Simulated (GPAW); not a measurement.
Crystal: Si.

```xyz
2
Lattice="4.1209 0.0000 0.0000 -2.0605 3.5688 0.0000 0.0000 0.0000 2.6548" Properties=species:S:1:pos:R:3 pbc="T T T"
Si    0.0000    2.3792    1.3274
Si    2.0605    1.1896    1.3274
```

The cell was built by a generator and needn't be a form met in nature.

* Program: GPAW 26.7.0
* Task: relaxation of cell and atoms
* Functional: RPBE
* Potentials or basis: the program's PAW data sets (release 1.2.1) made for this functional
* Cutoff: 600 eV
* Basis: pw
* k mesh: 8 × 8 × 10
* Occupations: fermi-dirac, width 0.05 eV
* Spin: no spin polarisation

At the start: pressure 1.7 GPa; volume 19.52 Å³/atom.

Q: Where does the relaxation end?

A: Over 5 steps the energy falls by 2.2 meV/atom and the volume is 19.92 Å³/atom (+2.0 %); space group P6/mmm (No. 191, to 0.05 Å).

The path:
```csv
step,energy change (eV),largest force (eV/Å),pressure (GPa),volume (Å³)
1,0.0000,0.0000,1.70,39.04
2,-0.0018,0.0000,1.31,39.22
3,-0.0045,0.0000,0.07,39.80
4,-0.0045,0.0000,0.03,39.82
5,-0.0045,0.0000,-0.01,39.84
```

Final structure:
```
Si
1.0
     4.15488    0.00000    0.00000
    -2.07744    3.59823    0.00000
     0.00000    0.00000    2.66502
Si
2
Direct
  0.33333 0.66667 0.50000
  0.66666 0.33334 0.50000
```

Caveat: the real-space grid changes only in steps as the cell moves.

Timing: the RPBE cell relaxation behind this (2 atoms in its input) needed 1.8 min on one thread of Arm Neoverse V1. The host was shared with other jobs, which can slow a run.
